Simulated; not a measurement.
Space group Pa-3 (No. 205). a = 5.390 Å, b = 5.390 Å, c = 5.390 Å, α = 90.00°, β = 90.00°, γ = 90.00°
| atom | site | symmetry | x | y | z |
| --- | --- | --- | --- | --- | --- |
| Cd | 4a | .-3. | 0.0000 | 0.0000 | 0.0000 |
| O | 8c | .3. | 0.5802 | 0.9198 | 0.0802 |

Equation of state of this CdO2 structure (not necessarily the ground state), with shape and atoms relaxed at each volume where symmetry leaves them free. All numbers below come from an electronic-structure code, DFT PBE, scalar-relativistic, plane waves, PAW.

Settings: cutoff 420 eV, Γ-centred mesh 6×6×6 on the computed 12-atom cell, Gaussian smearing of 0.02 eV; no spin polarisation.

| V (Å³/atom) | E − E(largest V) (meV/atom) | P (GPa) | gap on mesh (eV) |
| --- | --- | --- | --- |
| 11.482 | 43.75 | 18.45 | 1.63 |
| 11.874 | 6.17 | 12.52 | 1.55 |
| 12.265 | -18.16 | 7.56 | 1.47 |
| 12.657 | -31.46 | 3.42 | 1.38 |
| 13.048 | -35.40 | -0.02 | 1.27 |
| 13.439 | -31.74 | -2.91 | 1.17 |
| 13.831 | -21.61 | -5.30 | 1.07 |
| 14.353 | 0.00 | -7.85 | 0.92 |

Fit a third-order Birch–Murnaghan equation, E = E0 + (9V0B0/16)·[(x − 1)³B0' + (x − 1)²(6 − 4x)] with x = (V0/V)^(2/3), to E(V).

V0 = 13.04 Å³/atom, B0 = 105 GPa, B0' = 5.0.

The cell was found from a proposed guess, not taken from experiment.

Cost: of two of the runs behind this (PBE cell relaxation; inputs of 12 atoms), the shorter took 2.1 s of wall time and the longer 19 s, on one thread of AMD EPYC 9R45 (Zen 5). Launch command: `dft run input.yaml --threads 1 --pin off --max-ram 2560MiB --backend cpu --events-out ev --progress --plain --runs-dir out`. The hosts were shared, and the program was a development build.
